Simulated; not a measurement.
## CsH (NiAs type): zone-centre phonons and dielectric response

Perturbation theory with PBEsol on the PBEsol cell, ground state and force constants on a 6×6×4 mesh. No spin polarisation and no zero-point or thermal motion; the cell was built from a prototype and may be hypothetical.

The symmetry is P6_3/mmc (No. 194, hexagonal); conventional cell a = 4.286 Å, c = 7.688 Å, 30.58 Å³ an atom. Cs is surrounded by 6 H at 3.13 Å; H is surrounded by 6 Cs at 3.13 Å.

```
Cs H
1.0
     4.28637    0.00000    0.00000
    -2.14319    3.71211    0.00000
     0.00000    0.00000    7.68772
Cs H
2 2
Direct
  0.00000 0.00000 0.00000
  0.00000 0.00000 0.50000
  0.33333 0.66667 0.25000
  0.66667 0.33333 0.75000
```

Optical modes without the longitudinal term:
```
ω (cm⁻¹)  degeneracy  IR intensity, summed over the level ((D/Å)²/amu)
      27           2                                              0.00
      81           1                                              0.00
     375           2                                            114.12
     420           1                                             62.07
     472           2                                              0.00
     714           1                                              0.00
```

The zone-centre optical frequencies run from 27 to 714 cm⁻¹, none imaginary (the rest of the zone wasn't tested). The long-range field leaves the highest mode where it is. Of the real levels 2 are infrared active, the strongest at 375 cm⁻¹.

The electronic dielectric tensor ε∞ is 3.26 along x and y, 3.38 along z. With the ions relaxed, ε⁰ is 10.3 along x and y, 9.5 along z. Born charges, averaged over directions: Cs +1.13, H -1.13 e.

For comparison, on the r2SCAN cell the mean ε∞ is 2.88 with r2SCAN (ground state on 6×6×4; least gap 2.60 eV in its run on 12×12×4 and the special points), 3.08 with PBE (ground state on 6×6×4; least gap 2.29 eV in its run on 12×12×4 and the special points).

The runs are scalar-relativistic, without spin-orbit coupling.

Cost: 8 timed runs behind this needed 5.8 to 77 s of wall time each (median 9.7 s), on 2 threads of Arm Neoverse V2. For example: PBE band structure (4 atoms), 5.8 s; PBEsol relaxation (4 atoms), 6.1 s; r2SCAN single point (4 atoms), 9.2 s; PBE relaxation (4 atoms), 9.2 s; r2SCAN relaxation (4 atoms), 10 s; PBEsol phonon run, 41 s. Launch command: `dft run input.yaml --threads 2 --pin off --max-ram 2211MiB --backend cpu --events-out ev --progress --plain --runs-dir out`. This isn't a like-for-like benchmark. The hosts were shared, and the program was a development build.
